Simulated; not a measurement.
The elements of this relaxed trial crystal are hidden behind letters.

```
lattice vectors (Å)
   3.6159    0.0000    0.0000
   0.0000    3.6159    0.0000
   0.0000    0.0000    5.2173
fractional positions
X 0.0000 0.5000 0.7650
X 0.5000 0.0000 0.2350
Z 0.0000 0.0000 0.0000
```

The calculation used an electronic-structure code, DFT PBE, scalar-relativistic, plane waves, PAW, and for the lanthanide a 4f-in-core norm-conserving potential. The final run on the 3-atom cell used 630 eV, a Γ-centred 10×10×8 mesh, 0.10 eV smearing and no spin polarisation.

* Space group: P-4m2 (No. 115)
* Conventional cell: a = 3.616 Å, c = 5.217 Å
* Volume per atom: 22.74 Å³
* Density: 7.94 g/cm³
* Energy over the elements: −0.26 eV/atom
* Gap on the 10×10×8 mesh of the 3-atom cell: 0 eV (a metal)

Energies are uncorrected and count from the elements' standard states at the same level.

Question: X is a lanthanide and Z is an s-block element of period 1. Which elements are they?

Answer: X = Dy, Z = H, so the formula is Dy2H. Density times volume gives a mean mass of 7.94 × 22.74/1.6605 = 108.7 u per atom, and this set has 108.7 u. Among the elements that the hints allow, only these give it. Dy has 2 H at 2.18 Å and 12 Dy at 3.54–3.77 Å; H has 4 Dy at 2.18 Å.

A later test with randomly moved atoms came back to the same energy, though modes that don't fit the test's cell weren't probed.

The lanthanide is trivalent by construction, without f bands, f moments or other valences. The reference runs of the other elements, and any phases without the lanthanide, used 420 eV, which shifts energies against them by under 10 meV/atom. The lanthanide's reference is the lowest of its hcp, dhcp and fcc cells.

Cost: of two of the runs behind this (PBE cell relaxation; inputs of 3 atoms), the shorter needed 28 s of wall time and the longer 2.9 min, on one thread of Intel Xeon Platinum 8259CL (Skylake/Cascade Lake). Launch command: `dft run input.yaml --threads 1 --pin off --max-ram 2816MiB --backend cpu --events-out ev --progress --plain --runs-dir out`. The hosts were shared, so the times are rough. The program was a development build.
